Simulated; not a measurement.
Theory: DFT PBE, scalar-relativistic, plane waves, PAW. All cells share a 420 eV cutoff and Γ-centred k meshes spaced at most about 0.3 Å⁻¹ (about 0.25 or finer for metals, 2π included). No spin polarisation.

Each guess is relaxed in cell and atoms at zero pressure, on a coarse mesh first where it starts far from rest and then on a converged one. The steps can't lower the symmetry of the start, but it can rise. Energies are static (0 K, no zero-point motion).

Two unrelaxed guesses for Al₅Cl:

A.

```cif
data_structure
_symmetry_space_group_name_H-M 'P-62m'
_symmetry_Int_Tables_number 189
_cell_length_a 4.8531
_cell_length_b 4.8531
_cell_length_c 4.6030
_cell_angle_alpha 90.000
_cell_angle_beta 90.000
_cell_angle_gamma 120.000
_cell_volume 93.89
loop_
_atom_site_label
_atom_site_type_symbol
_atom_site_symmetry_multiplicity
_atom_site_Wyckoff_symbol
_atom_site_fract_x
_atom_site_fract_y
_atom_site_fract_z
_atom_site_occupancy
Al1 Al 2 c 0.33333 0.66667 0.00000 1
Al2 Al 3 g 0.00000 0.66664 0.50000 1
Cl1 Cl 1 a 0.00000 0.00000 0.00000 1
```

B.

```cif
data_structure
_symmetry_space_group_name_H-M 'P6/mmm'
_symmetry_Int_Tables_number 191
_cell_length_a 5.2737
_cell_length_b 5.2737
_cell_length_c 4.0796
_cell_angle_alpha 90.000
_cell_angle_beta 90.000
_cell_angle_gamma 120.000
_cell_volume 98.26
loop_
_atom_site_label
_atom_site_type_symbol
_atom_site_symmetry_multiplicity
_atom_site_Wyckoff_symbol
_atom_site_fract_x
_atom_site_fract_y
_atom_site_fract_z
_atom_site_occupancy
Al1 Al 2 c 0.66667 0.33333 0.00000 1
Al2 Al 3 g 0.50000 0.00000 0.50000 1
Cl1 Cl 1 a 0.00000 0.00000 0.00000 1
```

Question: Which guess leads to the lower structure, and by how much?

Answer: A ends lower, by 51 meV/atom. A: P-62m at 15.6 Å³/atom → P-62m at 18.0 Å³/atom; B: P6/mmm at 16.4 Å³/atom → P6/mmm at 20.2 Å³/atom. Counting Al atoms around Cl (those within 1.25 times the shortest such distance or 1.15 times the sum of covalent radii, 1.27 where that leaves under three; a plus sign parts nearer from farther groups; the shortest distance is added where it exceeds 1.18 times the sum of covalent radii), the end of A has Cl 12 from 2.9 Å and the end of B has Cl 6+12 from 3.2 Å. End of A. Conventional cell: a = 5.036 Å, c = 4.929 Å. Around Al on a site of symmetry -6 lie 9 Al at 2.91–2.96 Å and 3 Cl at 2.91 Å; Al on a site of symmetry m2m has 10 Al at 2.84–3.05 Å and 2 Cl at 3.03 Å; Cl is surrounded by 12 Al at 2.91–3.03 Å. End of B. Conventional cell: a = 5.526 Å, c = 4.578 Å. Around Al on a site of symmetry -6m2 lie 6 Al at 2.79 Å, 3 Al at 3.19 Å and 3 Cl at 3.19 Å; Al on a site of symmetry mmm is surrounded by 8 Al at 2.76–2.79 Å and 4 Cl at 3.59 Å; around Cl lie 6 Al at 3.19 Å and 12 Al at 3.59 Å (long against the sum of covalent radii).

Ends held by symmetry can be saddle points. Neither end is the lowest form computed: that has space group P4/mmm (No. 123) and lies 73 meV/atom below the better end. Even the lowest of the cells shown lies +0.08 eV/atom against the elements. Some types were kept out of the candidates beforehand, so the set may lack a known form.
